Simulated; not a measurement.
Computed with DFT PBE, scalar-relativistic, plane waves, PAW. All cells share a 420 eV cutoff and Γ-centred k meshes spaced at most about 0.3 Å⁻¹ (2π included). No spin polarisation in the final relaxations.

These are static total energies at zero pressure.

Two relaxed structures of ScAl5N6:

A.

```
CELL_PARAMETERS angstrom
2.96012 0.00000 0.00000
0.00000 2.96012 0.00000
0.00000 0.00000 12.39007
ATOMIC_POSITIONS crystal
Sc 0.50000 0.50000 0.50000
Al 0.00000 0.00000 0.67740
Al 0.50000 0.50000 0.83932
Al 0.00000 0.00000 0.00000
Al 0.50000 0.50000 0.16068
Al 0.00000 0.00000 0.32260
N 0.00000 0.00000 0.83890
N 0.50000 0.50000 0.00000
N 0.00000 0.00000 0.16110
N 0.50000 0.50000 0.32092
N 0.00000 0.00000 0.50000
N 0.50000 0.50000 0.67908
```

B.

```
CELL_PARAMETERS angstrom
2.93715 0.00000 0.00000
-1.46857 2.54364 0.00000
0.00000 0.00000 14.37813
ATOMIC_POSITIONS crystal
Sc 0.00000 0.00000 0.00000
Al 0.33333 0.66667 0.82626
Al 0.66667 0.33333 0.66299
Al 0.00000 0.00000 0.50000
Al 0.33333 0.66667 0.33701
Al 0.66667 0.33333 0.17374
N 0.66667 0.33333 0.90555
N 0.00000 0.00000 0.74439
N 0.33333 0.66667 0.58148
N 0.66667 0.33333 0.41852
N 0.00000 0.00000 0.25561
N 0.33333 0.66667 0.09445
```

Question: Which placement of the atoms is lower in energy, and by how much?

Answer: B is lower, by 22 meV/atom. The two share one framework of sites and differ in which element sits where. A has Sc and Al ordered on rock salt sites, space group P4/mmm (No. 123), 9.0 Å³/atom and a gap of 0.74 eV on its mesh; B has Sc and Al ordered on rock salt sites, space group P-3m1 (No. 164), 9.0 Å³/atom and a gap of 1.19 eV. Counting N atoms around Al and Sc (those within 1.25 times the shortest such distance or 1.15 times the sum of covalent radii), A and B both have Sc 6, Al 6. In A, Sc has 4 N at 2.09 Å, 2 N at 2.22 Å, 4 Sc at 2.96 Å and 8 Al at 3.04 Å; around Al on a site of symmetry 4mm lie 6 N at 2.00–2.20 Å, 8 Al at 2.90–2.96 Å and 4 Sc at 3.04 Å; around N on a site of symmetry 4mm lie 6 Al at 2.00–2.09 Å; 5 more sites not described. In B, around Sc lie 6 N at 2.17 Å, 6 Sc at 2.94 Å and 6 Al at 3.02 Å; around Al on a site of symmetry 3m lie 6 N at 2.04–2.06 Å, 9 Al at 2.90–2.94 Å and 3 Sc at 3.02 Å; around N on its first site lie 3 Al at 2.04 Å and 3 Sc at 2.17 Å; 4 more sites not described. Both come from invented guesses.

Kohn–Sham gaps at this level usually fall short of measured ones. Cells relaxed within their symmetry can be saddle points.

Of two of the runs behind this (PBE cell relaxation; inputs of 12 atoms), the shorter took 82 s of wall time and the longer 2.4 min, on one thread of Intel Xeon at 2.5 GHz (Skylake/Cascade Lake). Launch command: `dft run input.yaml --threads 1 --pin off --max-ram 2560MiB --backend cpu --events-out ev --progress --plain --runs-dir out`. The hosts were shared, and the program was a development build.
